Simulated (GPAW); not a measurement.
Runs of GPAW 26.7.0 on Nb. It takes space group Pm-3m (No. 221, cubic). The conventional cell has a = 2.720 Å, b = 2.720 Å, c = 2.720 Å, α = 90.00°, β = 90.00°, γ = 90.00°. Around Nb (site symmetry m-3m) lie 6 Nb at 2.72 Å. The cell was built by a generator and needn't be a form met in nature.

```tsv
level	potentials or basis	eigensolver	gap on the mesh (eV)	pressure (GPa)	relaxed volume (Å³/atom)
PW91	PAW data sets generated in the run's folder for this functional, pw	-	none	0.0	19.78
revPBE	the program's PAW data sets (release 1.2.1) made for this functional, pw	-	none	-0.1	20.09
AM05	PAW data sets generated in the run's folder for this functional, pw	-	none	0.2	18.96
PBE	GPAW PAW data sets (gpaw-data 1.2.1), pw	-	none	0.0	(a)
TPSS	GPAW PAW data sets (gpaw-data 1.2.1), pw	davidson	none	0.0	19.46
SCAN	GPAW PAW data sets (gpaw-data 1.2.1), pw	-	none	0.0	19.46
LDA	the program's PAW data sets (release 1.2.1) made for this functional, pw	-	none	0.0	18.60
r2SCAN	GPAW PAW data sets (gpaw-data 1.2.1), pw	-	none	0.0	19.60
RPBE	the program's PAW data sets (release 1.2.1) made for this functional, pw	-	none	0.2	(b)
```

Alike in all rows: task relaxation of cell and atoms; no spin polarisation; cell relaxed; k mesh 8 × 8 × 8; cutoff (eV) 600; smearing fermi-dirac 0.05 eV.

**Question.** Fill in the values left out.

**Answer.** (a) 19.80; (b) 20.17.

Caveats: the real-space grid changes only in steps as the cell moves; the PAW data sets were made with another functional, which shifts forces and pressure a little (some runs).

A k mesh can miss the band edges, and the runs leave out spin-orbit coupling on Nb.

A gap of «none» marks a metal or a gap under the smearing width.

Cost: 9 timed runs behind this needed 9.3 to 57 s of wall time each (median 17 s), on one thread of Arm Neoverse V1. Of these: revPBE cell relaxation, 9.3 s; PBE cell relaxation, 13 s; PW91 cell relaxation, 16 s; LDA cell relaxation, 18 s; r2SCAN cell relaxation, 49 s; TPSS cell relaxation, 57 s. This isn't a like-for-like benchmark. The hosts were shared with other jobs.
